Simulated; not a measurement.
Is this Mg2Cd3O5 structure a true minimum?

It was reached by relaxing an invented guess, and it needn't be the stable form of this composition.

Computed with an electronic-structure code, DFT PBE, scalar-relativistic, plane waves, PAW. Plane waves to 420 eV, a k mesh through Γ of 12×12×12 on the computed 10-atom cell and Gaussian smearing (0.02 eV); no spin polarisation.

The cell below (10 atoms, space group R-3m (No. 166)) is relaxed within its symmetry.

```yaml
crystal:
  lattice:
    - [1.60699, 0.92779, 13.39387]
    - [-1.60699, 0.92779, 13.39387]
    - [0.00000, -1.85559, 13.39387]
  atoms:
    - { symbol: Mg, position: [0.39875, 0.39875, 0.39875] }
    - { symbol: Mg, position: [0.60125, 0.60125, 0.60125] }
    - { symbol: Cd, position: [0.00000, 0.00000, 0.00000] }
    - { symbol: Cd, position: [0.20251, 0.20251, 0.20251] }
    - { symbol: Cd, position: [0.79749, 0.79749, 0.79749] }
    - { symbol: O, position: [0.70349, 0.70349, 0.70349] }
    - { symbol: O, position: [0.29651, 0.29651, 0.29651] }
    - { symbol: O, position: [0.90605, 0.90605, 0.90605] }
    - { symbol: O, position: [0.50000, 0.50000, 0.50000] }
    - { symbol: O, position: [0.09395, 0.09395, 0.09395] }
```

For the test it was strained at random (σ = 1.5 % a component), the atoms were moved at random (σ = 0.05 Å), and all was relaxed again on a coarse 6×6×6 mesh (in the run’s order of axes) with 0.10 eV smearing, with no symmetry imposed.

Task: What happens?

Result: It returns, within 1 meV/atom of the unmoved cell on that mesh and with the same symmetry when read at 0.1 Å. So it is stable against the distortions that fit this cell and that this random move excites. Modes that don't fit the cell aren't tested.

Wall times with 10 atoms in the input, where recorded: PBE single point, 6.2 s; PBE cell relaxation (2 runs), 1.9 to 4.3 min each. They ran on 4 threads of Intel Xeon at 2.5 GHz (Skylake/Cascade Lake). Launch command: `dft run input.yaml --threads 4 --pin off --max-ram 8192MiB --backend cpu --events-out ev --progress --plain --runs-dir out`. This isn't a like-for-like benchmark. The hosts were shared, and the program was a development build.
